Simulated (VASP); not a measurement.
# BaF$_{2}$ in VASP 6.6.1, single-point calculation

INCAR

```
NSW = 0
ENCUT = 520
GGA = RE
ALGO = VeryFast
LASPH = .TRUE.
LCHARG = .FALSE.
SIGMA = 0.02
ISIF = 2
NBANDS = 19
LREAL = .FALSE.
NELM = 120
EDIFF = 1E-7
ISMEAR = -1
LWAVE = .FALSE.
IBRION = -1
PREC = Accurate
```

KPOINTS

```
KPOINTS created by Atomic Simulation Environment
0
Gamma
8 8 8
0 0 0
```

POSCAR

```
Ba F
 1.0000000000000000
     0.0600729743000000    3.1107792895999999    3.1107792895999999
     3.1107792895999999    0.0600729743000000    3.1107792895999999
     3.1107792895999999    3.1107792895999999    0.0600729743000000
 Ba  F
   1   2
Cartesian
  0.0000000000000000  0.0000000000000000  0.0000000000000000
  1.5566371348265027  1.5566371348265029  1.5566371348265025
  4.7249944186734973  4.7249944186734973  4.7249944186734973
```

The recommended PBE PAW datasets give the neutral cell 24 valence electrons.

Command

```
mpirun -np 1 vasp_std
```

How does this run end, and what does it give?

It converged. Results: gap between bands v and c on the k mesh 7.14 eV; least direct gap on the k mesh 7.21 eV; pressure 5.8 GPa. Band v is the last that the valence electrons fill when counted band by band, and c is the next.

OSZICAR

```
N       E                     dE             d eps       ncg     rms          rms(c)
RMM:   1     0.322836677817E+03    0.32284E+03   -0.86115E+03  1235   0.980E+02
RMM:   2     0.927868153740E+02   -0.23005E+03   -0.23529E+03  1235   0.254E+02
RMM:   3     0.144923909221E+02   -0.78294E+02   -0.71700E+02  1235   0.144E+02
RMM:   4    -0.119336344485E+02   -0.26426E+02   -0.17211E+02  1235   0.787E+01
RMM:   5    -0.167185302071E+02   -0.47849E+01   -0.37080E+01  1235   0.348E+01
RMM:   6    -0.176693067745E+02   -0.95078E+00   -0.82000E+00  1235   0.160E+01
RMM:   7    -0.179091875118E+02   -0.23988E+00   -0.22116E+00  1235   0.783E+00
RMM:   8    -0.179834283866E+02   -0.74241E-01   -0.71124E-01  1235   0.425E+00
RMM:   9    -0.180116511230E+02   -0.28223E-01   -0.28355E-01  4059   0.244E+00
RMM:  10    -0.180226808856E+02   -0.11030E-01   -0.88578E-02  4533   0.111E+00
...
RMM:  18    -0.163017011802E+02   -0.18279E-03   -0.12492E-03  3677   0.168E-01    0.401E-02
RMM:  19    -0.163017355492E+02   -0.34369E-04   -0.39965E-04  3568   0.867E-02    0.308E-03
RMM:  20    -0.163017508773E+02   -0.15328E-04   -0.12996E-04  4039   0.347E-02    0.216E-03
RMM:  21    -0.163017566668E+02   -0.57896E-05   -0.45883E-05  3932   0.167E-02    0.203E-03
RMM:  22    -0.163017586275E+02   -0.19607E-05   -0.17087E-05  3508   0.939E-03    0.279E-03
RMM:  23    -0.163017599105E+02   -0.12830E-05   -0.72554E-06  3150   0.901E-03    0.140E-03
RMM:  24    -0.163017602727E+02   -0.36225E-06   -0.29763E-06  2796   0.404E-03    0.167E-03
RMM:  25    -0.163017604512E+02   -0.17841E-06   -0.12031E-06  2460   0.267E-03    0.138E-03
RMM:  26    -0.163017605282E+02   -0.77000E-07   -0.53450E-07  2186   0.173E-03
   1 F= -.16301761E+02 E0= -.16301761E+02  d E =-.125458E-11
```

On sound settings PBE gives a gap of 6.84 eV on its mesh and a pressure of 3.6 GPa for the intended cell.

Time and hardware: the VASP run behind this (3 atoms in its input) took 2.4 min (wall time) on one MPI rank of Intel Xeon Platinum 8488C. The host was shared, so the time is rough.
